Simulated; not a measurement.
Method: DFT PBE, scalar-relativistic, plane waves, PAW. All cells share a 420 eV cutoff and Γ-centred k meshes spaced at most about 0.3 Å⁻¹ (about 0.25 or finer for metals, 2π included). No spin polarisation.

Each guess is relaxed in cell and atoms at zero pressure, on a coarse mesh first where it starts far from rest and then on a converged one. The steps can't lower the symmetry of the start, but it can rise. Energies are static (0 K, no zero-point motion).

Two unrelaxed guesses for GeW:

A.

```yaml
crystal:
  lattice:
    - [2.92721, 0.00000, 0.00000]
    - [0.00000, 2.92721, 0.00000]
    - [0.00000, 0.00000, 3.60932]
  atoms:
    - { symbol: Ge, position: [0.00000, 0.00000, 0.00000] }
    - { symbol: W, position: [0.50000, 0.50000, 0.50000] }
```

B.

```yaml
crystal:
  lattice:
    - [0.00000, 2.62988, 2.62988]
    - [2.62988, 0.00000, 2.62988]
    - [2.62988, 2.62988, 0.00000]
  atoms:
    - { symbol: Ge, position: [0.50000, 0.50000, 0.50000] }
    - { symbol: W, position: [0.00000, 0.00000, 0.00000] }
```

Question: Which guess leads to the lower structure, and by how much?

Answer: A ends lower, by 0.46 eV/atom. A: P4/mmm at 15.5 Å³/atom → Pm-3m (caesium chloride type) at 15.4 Å³/atom; B: Fm-3m at 18.2 Å³/atom → Fm-3m (rock salt type) at 17.1 Å³/atom. Counting Ge atoms around W (those within 1.25 times the shortest such distance or 1.15 times the sum of covalent radii), the end of A has W 8 and the end of B has W 6. End of A. Conventional cell: a = 3.135 Å. Around Ge lie 8 W at 2.71 Å and 6 Ge at 3.13 Å; W is surrounded by 8 Ge at 2.71 Å and 6 W at 3.13 Å. End of B. Conventional cell: a = 5.155 Å. Ge has 6 W at 2.58 Å; W has 6 Ge at 2.58 Å.

Cells without such a test can be saddle points. Shaken at random and relaxed again, the end of A came back. Neither end is the lowest form computed: that has the tungsten carbide type, space group P-6m2 (No. 187) and lies 197 meV/atom below the better end. Even the lowest of the cells shown lies +0.42 eV/atom against the elements. These runs have no spin–orbit coupling, which can matter for W.

Some candidate types were left out of the draw beforehand, so a known form may be missing.
